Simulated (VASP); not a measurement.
Write the native input for VASP 6.6.1 that does the following.

```yaml
Task: single point
Functional: PBE
Potentials_or_basis: VASP PAW PBE potentials, release 64 (Ce, O)
Cutoff: 520 eV
k_mesh: 7 × 11 × 12
Occupations: fermi-dirac, width 0.05 eV
Spin: collinear spin, antiferromagnetic start
Starting_moments: "[1.0, -1.0, 0.0, 0.0] μB"
Hubbard_terms: Ce f U = 6 eV
Supercell_matrix: "[1, 1, 0, -1, 1, 0, 0, 0, 1]"
Further_INCAR_settings: ALGO = Normal; EDIFF = 1e-06; NBANDS = 30
```

The structure of CeO lies in POSCAR:

```
CeO
1.0
    0.0000000000      1.4224239000      7.8607844000
   -2.4637104600      0.0000000000      0.0000000000
    0.0000000000     -1.4224239000      3.9303922000
Ce O
2 2
Direct
    0.5000000000      0.0000000000      0.5000000000
    0.0000000000      0.5000000000      0.5000000000
    0.0000000000      0.0000000000      0.0000000000
    0.5000000000      0.5000000000      0.0000000000
```

The cell comes from a database or a generator and needn't be the stable form of this composition.

The input as run:

INCAR

```
SYSTEM = CeO
ALGO = Normal
EDIFF = 1E-6
ENCUT = 520
GGA = PE
ISIF = 2
ISMEAR = -1
ISPIN = 2
LASPH = .TRUE.
LCHARG = .FALSE.
LDAU = .TRUE.
LDAUJ = 0 0
LDAUL = 3 -1
LDAUPRINT = 1
LDAUTYPE = 2
LDAUU = 6 0
LMAXMIX = 6
LORBIT = 11
LREAL = .FALSE.
LWAVE = .FALSE.
MAGMOM = 1 -1 0 0
NBANDS = 30
NELM = 150
PREC = Accurate
SIGMA = 0.05
```

KPOINTS

```
k-points
0
G
  7 11 12
  0 0 0
```

Potentials or basis: VASP PAW PBE potentials, release 64 (Ce, O).

The run is started by

```bash
$ cat potpaw_PBE.64/Ce/POTCAR potpaw_PBE.64/O/POTCAR > POTCAR
$ mpirun -np 1 vasp_std > vasp.out
```

It gave:

The pressure is 168.0 GPa. The band gap on the k mesh is none (metal or under the smearing width). The net moment is 0.00 μB per cell and the valence electrons inside the program's atomic spheres are Ce 11.46; O 5.04.

Caveat: the magnetic or orbital state may not be the lowest; the pressure on the cell as given is tens of GPa; spin-orbit coupling is left out, which moves the levels of the heavy elements.

Run time: 7.7 min on 1 thread of Intel(R) Xeon(R) 6975P-C (Granite Rapids), on a shared host, peak memory 0.58 GiB.
